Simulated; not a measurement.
Theory: DFT PBE, scalar-relativistic, plane waves, PAW. Settings: cutoff 420 eV, Γ-centred meshes spaced at most about 0.3 Å⁻¹, and about 0.25 Å⁻¹ or finer for metals (2π included), Gaussian smearing. No spin polarisation.

Each guess is relaxed in cell and atoms at zero pressure, on a coarse mesh first where it starts far from rest and then on a converged one. The steps can't lower the symmetry of the start, but it can rise. Energies are static (0 K, no zero-point motion).

Two unrelaxed guesses for SnTeO₄:

A.

```yaml
crystal:
  lattice:
    - [0.00000, 3.72344, 3.72344]
    - [3.72344, 0.00000, 3.72344]
    - [3.72344, 3.72344, 0.00000]
  atoms:
    - { symbol: Sn, position: [0.75000, 0.75000, 0.75000] }
    - { symbol: Te, position: [0.50000, 0.50000, 0.50000] }
    - { symbol: O, position: [0.12461, 0.62616, 0.12461] }
    - { symbol: O, position: [0.12461, 0.12461, 0.62616] }
    - { symbol: O, position: [0.12461, 0.12461, 0.12461] }
    - { symbol: O, position: [0.62616, 0.12461, 0.12461] }
```

B.

```yaml
crystal:
  lattice:
    - [4.25866, 0.00000, 0.00000]
    - [0.00000, 4.25866, 0.00000]
    - [0.00000, 0.00000, 6.44874]
  atoms:
    - { symbol: Sn, position: [0.00000, 0.00000, 0.13590] }
    - { symbol: Te, position: [0.50000, 0.50000, 0.49870] }
    - { symbol: O, position: [0.86616, 0.50000, 0.50583] }
    - { symbol: O, position: [0.13384, 0.50000, 0.50583] }
    - { symbol: O, position: [0.50000, 0.86616, 0.50583] }
    - { symbol: O, position: [0.50000, 0.13384, 0.50583] }
```

Task: Which guess leads to the lower structure, and by how much?

Result: B ends lower, by 0.98 eV/atom. A: F-43m at 17.2 Å³/atom → F-43m at 12.7 Å³/atom; B: P4mm at 19.5 Å³/atom → P4mm at 17.0 Å³/atom. Counting O atoms around Sn and Te (those within 1.25 times the shortest such distance or 1.15 times the sum of covalent radii; the shortest distance is added where it is long for a bond), the end of A has Sn 12 from 2.8 Å, Te 12 from 2.8 Å and the end of B has Sn 8 from 2.9 Å, Te 4. End of A. Conventional cell: a = 6.737 Å. Sn has 12 O at 2.79 Å and 4 Te at 2.92 Å; Te is surrounded by 12 O at 2.80 Å and 4 Sn at 2.92 Å; around O lie 6 O at 2.31–2.45 Å, 3 Sn at 2.79 Å and 3 Te at 2.80 Å. End of B. Conventional cell: a = 5.385 Å, c = 3.517 Å. Sn is surrounded by 8 O at 2.86 Å; Te has 4 O at 2.00 Å; around O lie 1 O at 1.94 Å, 1 Te at 2.00 Å, 2 O at 2.43 Å and 2 Sn at 2.86 Å.

Ends held by symmetry can be saddle points. Neither end is the lowest form computed: that has space group P2_1 (No. 4) and lies 1.20 eV/atom below the better end. Spin–orbit coupling, which can matter for Te, is left out. Some structure types and database cells were kept out of the candidates from the start, so a known form may be missing.
